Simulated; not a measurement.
A relaxed cell of Ga3BSb4 is given with its symmetry left out. The cell was found from a structure generator's guess, not taken from experiment.

Level of theory: DFT PBE, scalar-relativistic, plane waves, PAW. Cutoff 420 eV, Γ-centred mesh, Gaussian smearing, no spin polarisation.

```
CELL_PARAMETERS angstrom
4.21160 0.00000 0.00000
-2.10580 3.64736 0.00000
0.00000 0.00000 14.01329
ATOMIC_POSITIONS crystal
Ga 0.66667 0.33333 0.26225
Ga 0.66667 0.33333 0.73957
Ga 0.33333 0.66667 0.00076
B 0.33333 0.66667 0.50288
Sb 0.66667 0.33333 0.45411
Sb 0.66667 0.33333 0.93015
Sb 0.33333 0.66667 0.19168
Sb 0.33333 0.66667 0.66839
```

Energies over the elements count from the elements' standard structures at the same level, with no fitted energy shifts.

(1) Find its symmetry and describe it.

(2) How far does it lie from the elements in energy?

(3) Is it a metal?

## Answers

(1) P3m1 (No. 156), with Ga and B ordered on wurtzite sites. Conventional cell: a = 4.212 Å, c = 14.013 Å. Around Ga on its first site lie 4 Sb at 2.62–2.69 Å; Ga on its second site is surrounded by 4 Sb at 2.63–2.67 Å; B has 1 Sb at 2.32 Å and 3 Sb at 2.53 Å; Sb on its first site is surrounded by 3 B at 2.53 Å and 1 Ga at 2.69 Å; 4 more sites not described.

(2) +0.11 eV/atom. The separate elements lie lower, so it is unstable against them.

(3) There is no gap on the 12×12×4 mesh, but valence and conduction bands overlap by only 0.20 eV, so at this level it is a semimetal.

The last run used a 12×12×4 mesh (in the run's order of axes) for its 8-atom cell and Gaussian smearing of 0.10 eV. These runs have no spin–orbit coupling, which can matter for Sb. The zero gap may come from the functional, which often closes small gaps, or the cell may be a true semimetal. A structure relaxed within its symmetry needn't be a true minimum. Another cell of Ga3BSb4 relaxed alike, in P-43m, lies 46 meV/atom lower, so this cell isn't the stable form at this level.

Wall time of the runs with 8 atoms in the input, where recorded: PBE single point, 6.2 s; PBE cell relaxation (3 runs), 49 s to 3.1 min each. They ran on one thread of Intel Xeon 6975P-C (Granite Rapids). Launch command: `dft run input.yaml --threads 1 --pin off --max-ram 2560MiB --backend cpu --events-out ev --progress --plain --runs-dir out`. Each time covers all that its run computed. The hosts were shared with other jobs. The program was a development build.
